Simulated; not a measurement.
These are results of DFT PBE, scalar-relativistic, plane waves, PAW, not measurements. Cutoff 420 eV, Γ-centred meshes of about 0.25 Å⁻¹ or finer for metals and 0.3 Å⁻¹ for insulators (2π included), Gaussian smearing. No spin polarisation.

All energies are static (0 K, no zero-point motion).

Compare these two cells of Lu5F3, each relaxed at this level.

1.

```cif
data_structure
_symmetry_space_group_name_H-M 'I4/mcm'
_symmetry_Int_Tables_number 140
_cell_length_a 6.3181
_cell_length_b 6.3181
_cell_length_c 17.8952
_cell_angle_alpha 90.000
_cell_angle_beta 90.000
_cell_angle_gamma 90.000
_cell_volume 714.35
loop_
_atom_site_label
_atom_site_type_symbol
_atom_site_symmetry_multiplicity
_atom_site_Wyckoff_symbol
_atom_site_fract_x
_atom_site_fract_y
_atom_site_fract_z
_atom_site_occupancy
Lu1 Lu 4 c 0.00000 0.00000 0.00000 1
Lu2 Lu 16 l 0.67296 0.17296 0.33175 1
F1 F 8 h 0.71136 0.78864 0.00000 1
F2 F 4 a 0.50000 0.50000 0.25000 1
```

2.

```cif
data_structure
_symmetry_space_group_name_H-M 'Cmmm'
_symmetry_Int_Tables_number 65
_cell_length_a 8.7757
_cell_length_b 11.8869
_cell_length_c 3.4311
_cell_angle_alpha 90.000
_cell_angle_beta 90.000
_cell_angle_gamma 90.000
_cell_volume 357.92
loop_
_atom_site_label
_atom_site_type_symbol
_atom_site_symmetry_multiplicity
_atom_site_Wyckoff_symbol
_atom_site_fract_x
_atom_site_fract_y
_atom_site_fract_z
_atom_site_occupancy
Lu1 Lu 2 b 0.50000 0.00000 0.00000 1
Lu2 Lu 4 e 0.25000 0.25000 0.00000 1
Lu3 Lu 4 h 0.18211 0.00000 0.50000 1
F1 F 2 a 0.00000 0.00000 0.00000 1
F2 F 4 j 0.50000 0.65440 0.50000 1
```

Task: Which is lower in energy, and by how much?

Result: Cell 1 is lower, by 33 meV/atom. Cell 1 has space group I4/mcm (No. 140), 22.3 Å³/atom and no gap on its mesh; cell 2 has space group Cmmm (No. 65), 22.4 Å³/atom and no gap. Counting F atoms around Lu (those within 1.25 times the shortest such distance or 1.15 times the sum of covalent radii, 1.27 where that leaves under three; a plus sign parts nearer from farther groups; the shortest distance is added where it exceeds 1.18 times the sum of covalent radii; a slash parts the counts of unlike sites), cell 1 has Lu 2+1/4 and cell 2 has Lu 4/4+2 from 3.0 Å/6+8 from 4.4 Å. In cell 1, Lu on a site of symmetry 4/m is surrounded by 4 F at 2.26 Å; around Lu on a site of symmetry m lie 2 F at 2.76 Å, 1 F at 3.03 Å and 6 Lu at 3.09–3.31 Å; around F on a site of symmetry m2m lie 2 Lu at 2.26 Å and 2 Lu at 3.03 Å; 1 more site not described. In cell 2, Lu on a site of symmetry mmm is surrounded by 6 Lu at 3.28–3.43 Å and 4 Lu at 3.69 Å; around Lu on a site of symmetry 2/m lie 4 F at 3.01 Å, 6 Lu at 3.43–3.48 Å, 2 F at 3.69 Å and 2 Lu at 3.69 Å; F on a site of symmetry mmm is surrounded by 4 Lu at 2.34 Å, 4 F at 2.51 Å, 2 F at 3.43 Å and 4 Lu at 3.69 Å; 2 more sites not described. Both come from trial cells of a structure search.

Cells relaxed within their symmetry can be saddle points.

Cost: of two of the runs behind this (PBE cell relaxation; inputs of 8 to 16 atoms), the shorter took 5.8 min of wall time and the longer 9.6 min, on 1 to 4 threads of AMD EPYC 7R43 (Zen 3). Launch command of the longer: `dft run input.yaml --threads 1 --pin off --max-ram 2560MiB --backend cpu --events-out ev --progress --plain --runs-dir out`. The hosts were shared, and the program was a development build.
